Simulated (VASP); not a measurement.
Crystal: Cd4TeO3.

```
CELL_PARAMETERS angstrom
3.89231 0.00000 0.00000
0.00000 3.89231 0.00000
0.00000 0.00000 9.21136
ATOMIC_POSITIONS crystal
Cd 0.00000 0.50000 0.84144
Cd 0.50000 0.00000 0.15856
Cd 0.00000 0.50000 0.15856
Cd 0.50000 0.00000 0.84144
Te 0.50000 0.50000 0.50000
O 0.00000 0.00000 0.72562
O 0.00000 0.00000 0.27438
O 0.50000 0.50000 0.00000
```

The cell was built by a generator and needn't be a form met in nature.

```yaml
Program: VASP 6.6.1
Task: relaxation of cell and atoms
Functional: PBE
Potentials_or_basis: VASP PAW PBE potentials, release 64 (Cd, Te, O)
Cutoff: 520 eV
k_mesh: 4 × 4 × 2
Occupations: gaussian, width 0.15 eV
Spin: no spin polarisation
```

At the start: pressure 12.4 GPa; volume 17.44 Å³/atom.

**Question.** How do energy, volume and symmetry change on relaxing?

**Answer.** Over 22 steps the energy falls by 396.0 meV/atom and the volume is 18.41 Å³/atom (+5.5 %); space group P4/mmm (No. 123, to 0.05 Å).

The path:
```csv
step,energy change (eV),largest force (eV/Å),pressure (GPa),volume (Å³)
1,0.0000,0.9713,12.44,139.55
2,-0.9017,1.4608,-4.95,168.48
3,-0.9884,1.2371,-2.06,160.79
4,-1.3723,0.9040,-1.80,159.76
5,-2.2389,0.8401,-1.56,155.68
6,-2.3126,0.4079,-2.36,142.78
7,-2.7460,0.8486,-2.53,151.33
8,-2.8741,0.4177,-3.13,147.36
9,-2.7936,0.5063,7.80,134.30
10,-3.0151,0.1503,1.32,141.42
11,-3.1333,0.1706,0.55,145.30
12,-3.1439,0.1778,-0.03,147.39
13,-3.1444,0.1772,-0.18,147.19
14,-3.1425,0.1741,0.02,146.25
15,-3.1446,0.1757,-0.13,146.92
16,-3.1530,0.1625,0.14,146.63
17,-3.1610,0.1313,0.77,145.99
18,-3.1648,0.1146,0.45,146.49
19,-3.1671,0.0878,-0.20,147.36
20,-3.1671,0.0941,-0.15,147.27
21,-3.1672,0.0846,-0.08,147.30
22,-3.1680,0.0794,-0.14,147.28
```

Final structure:
```
Cd Te O
1.0
     4.40880    0.00000    0.00000
     0.00000    4.40880    0.00000
     0.00000    0.00000    7.57696
Cd Te O
4 1 3
Direct
  0.00000 0.50000 0.79572
  0.50000 0.00000 0.20428
  0.00000 0.50000 0.20428
  0.50000 0.00000 0.79572
  0.50000 0.50000 0.50000
  0.00000 0.00000 0.79471
  0.00000 0.00000 0.20529
  0.50000 0.50000 0.00000
```

Caveat: the k mesh is coarse (spacing up to 0.40 Å⁻¹), so the values aren't converged.

Cost: the PBE cell relaxation behind this (8 atoms in its input) took 4.3 min on one MPI rank of Intel Xeon 6975P-C (Granite Rapids). Command: `mpirun -np 1 vasp_std > vasp.out`. The host was shared with other jobs.
